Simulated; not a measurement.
An ordered 6-atom cell of Al2GaN3 on the zincblende lattice (Imm2), relaxed with r2SCAN. Space group Imm2 (No. 44), orthorhombic; conventional cell a = 3.121 Å, b = 9.361 Å, c = 4.409 Å, 10.73 Å³ an atom. Around Al lie 4 N at 1.89 Å; around N lie 3 Al at 1.89 Å and 1 Ga at 1.96 Å; around Ga lie 4 N at 1.94–1.96 Å; around N lie 2 Al at 1.89 Å and 2 Ga at 1.94 Å.

```cif
data_structure
_symmetry_space_group_name_H-M 'Imm2'
_symmetry_Int_Tables_number 44
_cell_length_a 3.1209
_cell_length_b 9.3612
_cell_length_c 4.4087
_cell_angle_alpha 90.000
_cell_angle_beta 90.000
_cell_angle_gamma 90.000
_cell_volume 128.80
loop_
_atom_site_label
_atom_site_type_symbol
_atom_site_symmetry_multiplicity
_atom_site_Wyckoff_symbol
_atom_site_fract_x
_atom_site_fract_y
_atom_site_fract_z
_atom_site_occupancy
Al1 Al 4 d 0.50000 0.16756 0.49972 1
N1 N 4 d 0.00000 0.17078 0.25653 1
Ga1 Ga 2 a 0.00000 0.00000 0.00035 1
N2 N 2 b 0.50000 0.00000 0.73714 1
```

The questions ask for values computed with an electronic-structure code on this geometry. No magnetic order and no zero-point or thermal motion; the cell was built from a prototype and may be hypothetical.

Given (10×10×10 mesh): The PBE gap is direct at Γ: 3.26 eV.

(1) Estimate the gap with PBE+SOC on 10×10×10.

(2) Estimate the gap with r2SCAN on 10×10×10.

(3) What does HSE06 give for the gap (6×6×6 mesh)?

(4) What do these levels agree on?

## Answers

(1) With PBE+SOC the gap is 3.26 eV and direct, at Γ. The gap differs by 0.00 eV from PBE's.

(2) The r2SCAN gap is direct at Γ: 3.82 eV. The gap differs by +0.56 eV from PBE's.

(3) HSE06 gives an indirect gap of 4.51 eV, from Γ to T; the least direct gap is 4.59 eV at Γ. The gap differs by +1.25 eV from PBE's.

(4) r2SCAN covers 45 % of the step from PBE to HSE06, while HSE06 needs about 6 times r2SCAN's rough cost (on a coarser mesh). For gaps to 0.1 eV, spin-orbit coupling (up to 0.01 eV here) can be left out. The levels disagree on the kind of gap: direct with PBE, PBE+SOC, r2SCAN; indirect with HSE06, PBE0.

Only the levels marked +SOC include spin-orbit coupling.

Cost: 7 timed runs behind this (inputs of 6 atoms) took 8.3 s to 1.7 min of wall time each (median 49 s), on 4 threads of Arm Neoverse V2. Of these: PBE band structure, 8.3 s; r2SCAN single point, 15 s; PBE relaxation, 49 s; r2SCAN relaxation, 66 s; PBE0 single point, 95 s; HSE06 single point, 1.7 min. Launch command: `dft run input.yaml --threads 4 --pin off --max-ram 6451MiB --backend cpu --events-out ev --progress --plain --runs-dir out`. The times give a sense of scale, and aren't a controlled comparison. The hosts were shared, and the program was a development build.
